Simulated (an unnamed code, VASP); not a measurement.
**One calculation of Cu4O, two programs**

```
Cu O
1.0
    -2.53014    2.53014    2.53014
     2.53014   -2.53014    2.53014
     2.53014    2.53014   -2.53014
Cu O
4 1
Direct
  0.00000 0.00000 0.52507
  0.52507 0.00000 0.00000
  0.00000 0.52507 0.00000
  0.47493 0.47493 0.47493
  0.00000 0.00000 0.00000
```

Change from the starting cell: species swapped into the H4C type (I-43m, No. 217).

Alike in both runs: functional PBE; k mesh 10 × 10 × 10; occupations gaussian, width 0.1 eV; no spin polarisation.

The unnamed code relaxed the structure, and its values are those at the end. VASP's run is a single point on that final structure, the one shown.

```csv
,VASP,unnamed code
version,VASP 6.6.1,unnamed code
potentials or method,"VASP PAW PBE potentials, release 64 (Cu, O)","scalar-relativistic, plane waves, PAW"
plane-wave cutoff (eV),520,420
valence electrons in the cell,50,82
```

VASP gave:

* gap on the k mesh at the Fermi level (eV): none
* pressure (GPa): 0.3
* rms of the force components (eV/Å): 0.012

Question: Which values does the unnamed code return?

Answer: gap on the k mesh at the Fermi level (eV): none; pressure (GPa): 0.0; rms of the force components (eV/Å): 0.001.

A gap of «none» marks a metal or a gap that the smearing closes. With one functional, cell and mesh, what is left measures potentials, basis and numerics. The two sets of potentials don't hold the same shells in valence.

Caveats: the run has no spin polarisation; semilocal functionals often make such compounds metallic where correlation or magnetic order opens a gap, which also shifts bond lengths.

Cost of the runs:

- unnamed code: 58 s of wall time on 1 thread of an Intel Xeon 6975P-C (Granite Rapids), started by `dft run input.yaml --threads 1 --pin off --max-ram 2560MiB --backend cpu --events-out ev --progress --plain --runs-dir out`.

Each time is that of a single run on a shared host, so it is rough. The unnamed code's time covers its whole relaxation, of 6 steps. The unnamed code was a development build.
